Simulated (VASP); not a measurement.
# B₃₁P₃₂: zero-field splitting by spin-spin coupling

B₃₁P₃₂, defect, 63 atoms in the cell. PBE, spin-spin zero-field splitting; PAW potentials B, P (PBE set).

Spin moment (muB): 3.

## Input

INCAR.step1:
```
SYSTEM = B31P32
ALGO = Normal
EDIFF = 1E-6
EDIFFG = -0.01
ENCUT = 450
GGA = PE
IBRION = 2
ISMEAR = 0
ISPIN = 2
ISYM = 0
LASPH = .TRUE.
LCHARG = .FALSE.
LMAXMIX = 4
LORBIT = 11
LREAL = Auto
LWAVE = .TRUE.
MAGMOM = 0.0476 0.0476 0.0476 0.0476 0.0476 0.0476 0.0476 0.0476 0.0476 0.0476 0.0476 0.0476 0.0476 0.0476 0.0476 0.0476 0.0476 0.0476 0.0476 0.0476 0.0476 0.0476 0.0476 0.0476 0.0476 0.0476 0.0476 0.0476 0.0476 0.0476 0.0476 0.0476 0.0476 0.0476 0.0476 0.0476 0.0476 0.0476 0.0476 0.0476 0.0476 0.0476 0.0476 0.0476 0.0476 0.0476 0.0476 0.0476 0.0476 0.0476 0.0476 0.0476 0.0476 0.0476 0.0476 0.0476 0.0476 0.0476 0.0476 0.0476 0.0476 0.0476 0.0476
NBANDS = 150
NELM = 200
NSW = 80
NUPDOWN = 3
PREC = Accurate
SIGMA = 0.01
```

INCAR.step2, as INCAR.step1 but for:
```
- EDIFFG = -0.01
- IBRION = 2
- ISYM = 0
- LASPH = .TRUE.
- LCHARG = .FALSE.
- LREAL = Auto
- LWAVE = .TRUE.
- NSW = 80
+ LREAL = False
+ LASPH = True
+ LWAVE = False
+ LCHARG = False
+ ISYM = 3
+ LDMATRIX = True
+ PRECFOCK = Fast
```

KPOINTS:
```
k-points
0
Gamma
  1 1 1
```

POSCAR.step1:
```
B31P32
1.0
    9.1000000000      0.0000000000      0.0000000000
    0.0000000000      9.1000000000      0.0000000000
    0.0000000000      0.0000000000      9.1000000000
B P
31 32
Direct
   -0.0014746900      0.2517117600      0.2506595200
    0.2495999800     -0.0012715100      0.2511456000
    0.2519007200      0.2489736000     -0.0003282900
    0.0011556300      0.0003689900      0.5021977600
   -0.0006265300      0.2505959200      0.7486253500
    0.2523031800     -0.0008025700      0.7475736600
    0.2498618000      0.2498467800      0.5021050200
   -0.0003723300      0.4999861100      0.0006521300
    0.0017431500      0.7499305200      0.2511422800
    0.2505693200      0.4996744700      0.2500852200
    0.2500315100      0.7489933800      0.0013337200
   -0.0015226600      0.5012870000      0.5010488100
   -0.0001022500      0.7491588500      0.7497511800
    0.2505195300      0.5008165500      0.7503153000
    0.2510902600      0.7493874300      0.5002577800
    0.4982765400      0.0008391500      0.0001683300
    0.4995433300      0.2512764200      0.2507599200
    0.7469050600      0.0000438300      0.2484010700
    0.7511721500      0.2527352500     -0.0005698200
    0.5000819600     -0.0002758600      0.5003855100
    0.5007083000      0.2514145000      0.7489149200
    0.7517270700     -0.0010236400      0.7503044900
    0.7512731600      0.2507837300      0.4989686000
    0.4992286600      0.4994919400     -0.0000562300
    0.5012603900      0.7485804300      0.2505128600
    0.7506703000      0.5006135000      0.2505124200
    0.7516684800      0.7505360500      0.0009417100
    0.5006192800      0.5019704500      0.4979123000
    0.5014089100      0.7497131500      0.7496915200
    0.7489346400      0.4979464900      0.7495803400
    0.7492447300      0.7505430500      0.4983821300
    0.1265732000      0.1252988300      0.1247275800
    0.1242204100      0.3741349400      0.3737581500
    0.3744018000      0.1250066500      0.3748051000
    0.3734456200      0.3747078800      0.1240184800
    0.1251756900      0.1270490700      0.6256868400
    0.1246559100      0.3732144100      0.8734453600
    0.3731464600      0.1257977700      0.8741592600
    0.3750687900      0.3743164700      0.6251002200
    0.1265403000      0.6242473100      0.1246253200
    0.1241139100      0.8759610700      0.3738728400
    0.3737549600      0.6234751000      0.3734522300
    0.3755174700      0.8778232100      0.1239061800
    0.1260456500      0.6252759400      0.6237889900
    0.1246959300      0.8747440500      0.8742409900
    0.3771215500      0.6229053600      0.8754187200
    0.3753643100      0.8743630600      0.6251642900
    0.6259644000      0.1251678400      0.1254586000
    0.6257614400      0.3727669700      0.3766245900
    0.8775036300      0.1260778000      0.3761139200
    0.8734524800      0.3748698600      0.1241076400
    0.6243547300      0.1260626800      0.6241165900
    0.6248570300      0.3729026600      0.8748259000
    0.8750989200      0.1242255100      0.8742089200
    0.8770729900      0.3736706100      0.6238454800
    0.6241109800      0.6263173800      0.1273093900
    0.6253650300      0.8742117400      0.3745299600
    0.8761701200      0.6239988300      0.3765966400
    0.8765566800      0.8750771500      0.1257100300
    0.6258239000      0.6267079200      0.6238445600
    0.6262980300      0.8745876600      0.8741563100
    0.8751128300      0.6247644600      0.8739148400
    0.8732446900      0.8739647300      0.6265960000
```

Commands (each step's output is kept before the next begins):
```
cat potpaw_PBE.64/B/POTCAR potpaw_PBE.64/P/POTCAR > POTCAR
cp INCAR.step1 INCAR
cp POSCAR.step1 POSCAR
mpirun -np 4 vasp_gam > vasp.out
cp CONTCAR POSCAR
rm WAVECAR CHG
cp INCAR.step2 INCAR
mpirun -np 4 vasp_gam > vasp.out
```

## Result

- D (MHz): 0
- D (cm^-1): 0.000
- E (MHz): 0

Limits: The ideal site is cubic, where D and E vanish by symmetry, so these values show only what distortion is left; the spin-orbit part of D isn't included; other total spins weren't compared; the defect repeats every 9.1 Å, so neighbours still act on it.

VASP 6.6.1 took 312 s on 4 cores (AMD EPYC 9R45 (Zen 5)), a shared host.
